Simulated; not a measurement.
**P₃Pb: from a trial structure to a relaxed crystal**

All numbers below come from an electronic-structure code, DFT PBE, scalar-relativistic, plane waves, PAW.

P₃Pb was placed on the anti-BiF3 (D0_3) structure type (Fm-3m, No. 225), with Pb in place of Bi, P in place of F, at a guessed volume.

Input of the last, converged step (default PAW datasets):

```yaml
crystal:
  lattice:
    - [0.0, 3.3269759252, 3.3269759252]
    - [3.3269759252, 0.0, 3.3269759252]
    - [3.3269759252, 3.3269759252, 0.0]
  atoms:
    - { symbol: P, position: [0.5, 0.5, 0.5] }
    - { symbol: P, position: [0.25, 0.25, 0.25] }
    - { symbol: P, position: [0.75, 0.75, 0.75] }
    - { symbol: Pb, position: [0.0, 0.0, 0.0] }
basis:
  ecutwfc: 420
kpoints:
  mp_grid: { grid: [12, 12, 12] }
hamiltonian:
  xc: pbe
scf:
  occupations: { method: gaussian, width: 0.1 }
output:
  forces: true
  stress: true
  eigenvalues: true
relax:
  adjacent_minimum: "off"
  f_tol: 0.01
  max_steps: 80
  cell: { stress_tol: 0.05 }
```

Launched as:

```bash
dft run input.yaml --threads 1 --pin off --max-ram 2560MiB --backend cpu --events-out ev --progress --plain --runs-dir out
```

It took 31 s on 1 thread of Intel(R) Xeon(R) Platinum 8488C (Sapphire Rapids), on a shared host, peak memory 0.44 GiB.

End of the output:

```
SCF converged after 8 iterations
Free energy (F): -14170.496660 eV
Harris-Foulkes:  -14170.496660 eV  (|F-HF|=3.64e-12)
Internal energy: -14170.480408 eV  (E = F + TS)
E sigma→0 (E₀):  -14170.488534 eV
Entropy (-TS):   -0.016252 eV (-4.063 meV/atom)
Fermi energy:    10.308283 eV
--- Per-component energies (eV) ---
  E_band       = 23.589381
  E_kinetic    = 492.275798
  E_local      = -1192.440331  (includes V_loc(G=0)·N_el)
  E_nonlocal   = 451.772458
  E_hartree    = 470.731650
  E_xc         = -401.498370
  E_vxc        = -310.319997  (∫ρ·V_xc dr)
  E_paw        = -12114.625308  (= ΣΔE_a)
  E_vpaw       = -359.161909  (= ΣTr[D̂ρ^β])
  E_aug_tail   = 0.000061  (compensation charges beyond the density's cutoff)
  E_ewald      = -1876.696367
  E_smearing   = -0.016252  (= −TS)
  E_closure    =  0.000000  (closes the sum)
  Σ components = -14170.496660   (vs F -14170.496660, Δ=0.00e0)
--- Forces (eV/Å), atoms counted from 1 ---
  atom   1  P      0.00000000     0.00000000     0.00000000
  atom   2  P      0.00000000     0.00000000     0.00000000
  atom   3  P      0.00000000     0.00000000     0.00000000
  atom   4  Pb     0.00000000     0.00000000     0.00000000
  max |Σ_I F_I| component: 5.20e-18 eV/Å
--- Stress (GPa, compression-positive) ---
        0.015914       0.000000       0.000000
        0.000000       0.015914       0.000000
        0.000000       0.000000       0.015914
  P = ⅓ Tr σ = 0.0159 GPa (0.159 kbar)
--- Relaxed structure (4 steps of the walk, 4 accepted, 1 SCFs on fresh bases) ---
  F+E_penalty+E_count = -14170.49666017 eV   max|allowed force component| = 2.819e-17 eV/Å   (the final SCF, on the basis selected at the relaxed cell)
  cell:  # Å, volume = 76.2118 Å³
    - [0.000000, 3.365095, 3.365095]
    - [3.365095, 0.000000, 3.365095]
    - [3.365095, 3.365095, 0.000000]
  atoms:
    - { symbol: P, position: [0.5, 0.5, 0.5] }
    - { symbol: P, position: [0.25, 0.25, 0.25] }
    - { symbol: P, position: [0.75, 0.75, 0.75] }
    - { symbol: Pb, position: [0.000000, 0.000000, 0.000000] }
```

Total energies depend on the potentials used, so only differences within one code and one set of settings carry meaning.

The result has space group Fm-3m (No. 225). Around P on Wyckoff site b (1 atom of the primitive cell) lie 8 P at 2.91 Å and 6 Pb at 3.37 Å; P on Wyckoff site c (2 atoms of the primitive cell) has 4 P at 2.91 Å, 4 Pb at 2.91 Å and 6 P at 3.37 Å; Pb is coordinated by 8 P at 2.91 Å and 6 P at 3.37 Å.

Against the elements it lies at 0.74 eV/atom. Energies over the elements count from the elements' standard structures at the same level, with no empirical corrections.

The k mesh leaves about 4 meV/atom of noise in metals. Spin–orbit coupling is left out.

Symmetry constrained the relaxation, so the result can be a saddle point.